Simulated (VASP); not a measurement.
# CF₄, self-consistent run: which settings are enough?

CF₄, molecule in box, 5 atoms in the cell. SCAN; PAW potentials F, C (PBE set). VASP 6.6.1.

Wanted: energy within 1 meV/atom.

What the run is for: comparing ways to reach the ground state.

POSCAR:
```
CF4
1.0
   12.0000000000      0.0000000000      0.0000000000
    0.0000000000     11.0000000000      0.0000000000
    0.0000000000      0.0000000000     11.0000000000
F C
4 1
Direct
    0.4174333300      0.4852545500      0.5919863600
    0.5847333300      0.4373818200      0.5402227300
    0.4496083300      0.4115000000      0.4141954500
    0.5046583300      0.5923181800      0.4586954500
    0.4891083300      0.4816181800      0.5012772700
```

## Way to the ground state

| Way to the ground state | Energy less reference (meV/atom) | Time (s) |
|---|---|---|
| plain run (ALGO Normal) | 0.0 | 272 |
| PBE orbitals, then all bands at once (ALGO All, ISEARCH 1) (time of both runs) | 0.0 | 217 |
| PBE orbitals, then ALGO Normal (time of both runs) | 0.0 | 212 |
| ALGO Fast | 0.0 | 399 |
| all bands at once from scratch | 0.0 | 269 |
| PBE orbitals, then damped steps (TIME 0.2) (time of both runs) | 0.0 | 226 |
| PBE orbitals, then damped steps (TIME 0.5) (time of both runs) | 0.0 | 197 |
| linear mixing | 0.0 | 126 |
| slow linear mixing | 0.0 | 321 |
| more empty bands | 0.0 | 390 |
| kinetic-energy density not mixed (LMIXTAU F) | 0.0 | 151 |

Chosen: linear mixing, the fastest of those that stay within the tolerance.

## The input

INCAR:
```
SYSTEM = CF4
METAGGA  = SCAN           ! meta-GGA
ISMEAR   = 0              ! smearing method
SIGMA    = 0.03           ! smearing width, eV
LWAVE    = .FALSE.        ! write WAVECAR
LCHARG   = .FALSE.        ! write CHGCAR
ISIF     = 0              ! what is computed and relaxed
NELM     = 100            ! most SCF steps
ALGO     = Normal         ! electronic algorithm
PREC     = Accurate       ! precision mode
LASPH    = .TRUE.         ! aspherical terms in the spheres
LREAL    = .FALSE.        ! projectors in reciprocal space
EDIFF    = 1E-6           ! SCF threshold, eV
GGA_COMPAT= .FALSE.      
ENCUT    = 710            ! plane-wave cutoff, eV
EFERMI   = MIDGAP       
NELMDL   = -8           
LMIXTAU  = .TRUE.       
AMIX     = 0.2          
BMIX     = 1E-4          
```

KPOINTS:
```
k-points
0
Gamma
  1 1 1
```

Commands:
```
cat potpaw_PBE.64/F/POTCAR potpaw_PBE.64/C/POTCAR > POTCAR
mpirun -np 2 vasp_gam > vasp.out
```

The chosen input took VASP 6.6.1 126 s on 2 cores (AMD EPYC 9R45 (Zen 5)), a shared host.
